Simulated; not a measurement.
Method: DFT PBE, scalar-relativistic, plane waves, PAW. Cutoff 420 eV, Γ-centred meshes of about 0.25 Å⁻¹ or finer for metals and 0.3 Å⁻¹ for insulators (2π included), Gaussian smearing. No spin polarisation.

These are static total energies at zero pressure.

Two forms of Ca₃Zn₃Pd₂ were relaxed alike.

A.

```
Ca Zn Pd
1.0
     4.66750    0.00000    0.00000
     0.00000    5.01659    0.00000
     0.00000    0.00000    7.16443
Ca Zn Pd
3 3 2
Direct
  0.00000 0.50000 0.00000
  0.50000 0.00000 0.50000
  0.50000 0.00000 0.00000
  0.50000 0.50000 0.28298
  0.50000 0.50000 0.71702
  0.00000 0.50000 0.50000
  0.00000 0.00000 0.26720
  0.00000 0.00000 0.73280
```

B.

```
Ca Zn Pd
1.0
     3.90540    0.00000    0.00000
     0.00000    4.61595    0.00000
     0.00000    0.00000    9.56355
Ca Zn Pd
3 3 2
Direct
  0.50000 0.50000 0.73837
  0.50000 0.50000 0.26163
  0.50000 0.00000 0.00000
  0.50000 0.00000 0.50000
  0.00000 0.50000 0.00000
  0.00000 0.50000 0.50000
  0.00000 0.00000 0.68285
  0.00000 0.00000 0.31715
```

Task: Which is lower in energy, and by how much?

Result: B is lower, by 8 meV/atom. A has space group Pmmm (No. 47), 21.0 Å³/atom and no gap on its mesh; B has space group Pmmm (No. 47), 21.6 Å³/atom and no gap. Counting all near atoms (those within 1.25 times the shortest distance at each site; a plus sign parts nearer from farther groups; a slash parts the counts of unlike sites), A has Ca 14/8+6, Zn 8+4/13, Pd 13 and B has Ca 12/4+8, Zn 8/12/4+8, Pd 2+6. In A, Ca on its first site is surrounded by 4 Zn at 3.09 Å, 4 Pd at 3.16 Å, 4 Ca at 3.43 Å and 2 Zn at 3.58 Å; Zn on a site of symmetry mm2 is surrounded by 2 Zn at 2.80 Å, 6 Ca at 2.95–3.23 Å, 1 Zn at 3.11 Å and 4 Pd at 3.43 Å; Pd is surrounded by 6 Ca at 2.87–3.16 Å, 2 Zn at 3.01 Å, 1 Pd at 3.34 Å and 4 Zn at 3.43 Å; 3 more sites not described. In B, Ca on a site of symmetry mm2 is surrounded by 6 Zn at 3.00–3.24 Å, 4 Pd at 3.07 Å, 2 Ca at 3.40 Å and 2 Ca at 3.91 Å; Zn on its first site is surrounded by 4 Pd at 2.62 Å, 4 Zn at 3.02 Å and 4 Ca at 3.24 Å; around Pd lie 2 Zn at 2.62 Å, 2 Zn at 2.90 Å, 4 Ca at 3.07 Å, 1 Pd at 3.50 Å and 2 Ca at 3.61 Å; 3 more sites not described. Both come from trial cells of a structure search, whose lowest cell (R32, 24.0 Å³/atom) lies 93 meV/atom below the lower of the two.

For metals, differences of a few meV/atom aren't resolved. Trial moments fell under 0.15 μB along the way in Pmmm; another start might hold them. Cells relaxed within their symmetry can be saddle points. Some types were kept out of the candidates beforehand, so the set may lack a known form.

Wall-clock times with 8 atoms in the input, where recorded: PBE single point (2 runs), 1.7 to 1.8 min each; PBE cell relaxation (3 runs), 8.4 to 13 min each. They ran on one thread of Arm Neoverse N1. Launch command: `dft run input.yaml --threads 1 --pin off --max-ram 2560MiB --backend cpu --events-out ev --progress --plain --runs-dir out`. The times give a sense of scale, and aren't a controlled comparison. The hosts were shared, so the times are rough. The program was a development build.
